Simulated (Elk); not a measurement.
Core levels through a slab: Mg (0001), 5 layers

The slab, cut from the hcp crystal, was relaxed on PAW files and then solved with all electrons (bulk row: 12×12×6 mesh):

```
CELL_PARAMETERS angstrom
3.13671 0.00000 0.00000
-1.56835 2.71647 0.00000
0.00000 0.00000 23.15810
ATOMIC_POSITIONS crystal
Mg 0.00000 0.00000 0.27761
Mg 0.33333 0.66667 0.38916
Mg 0.00000 0.00000 0.50000
Mg 0.33333 0.66667 0.61084
Mg 0.00000 0.00000 0.72239
```

All numbers are LDA results (scalar-relativistic) from Elk 11.2.3 (with local patches), with a Γ-centred 12×12×1 k mesh, Fermi–Dirac smearing of 0.1 eV, R·Kmax = 7, lmax = 8, sphere radii Mg 2.20 bohr, no spin polarisation. Methods: all-electron APW+lo with Dirac cores.

Elk's basis wasn't converged run by run.

Kohn–Sham Mg 1s levels count as depth below the Fermi level.

```
atom  height (Å)  level (eV)  sphere charge (e)
 Mg1        0.00     1249.43             10.476
 Mg2        2.58     1249.19             10.504
 Mg3        5.15     1249.14             10.506
bulk           –           ?             10.507
```

(1) Give the missing entry: row "bulk", column "level (eV)".

(2) What work function follows from the Coulomb potential in the vacuum?

(3) With a whole 1s hole on the outer or on the middle atom of every cell, what is the shift of the outer atom?

Answers

(1) 1249.17.

(2) 3.90 eV.

(3) +0.20 eV (total-energy difference; 1307.69 against 1307.49 eV), where the ground-state levels alone give +0.29 eV. The difference, -0.10 eV, is the final state's part, for a whole layer of holes. The hole is shared by both spins, which puts the absolute values above those of a spin-polarised hole, and the one-sided hole has no dipole correction.

Cost: 4 timed runs behind this (inputs of 2 to 5 atoms) took 9.5 s to 4.3 min of wall time each, on 2 threads of Arm Neoverse V1. Launch command: `OMP_NUM_THREADS=2 elk`. The hosts were shared, so the times are rough.
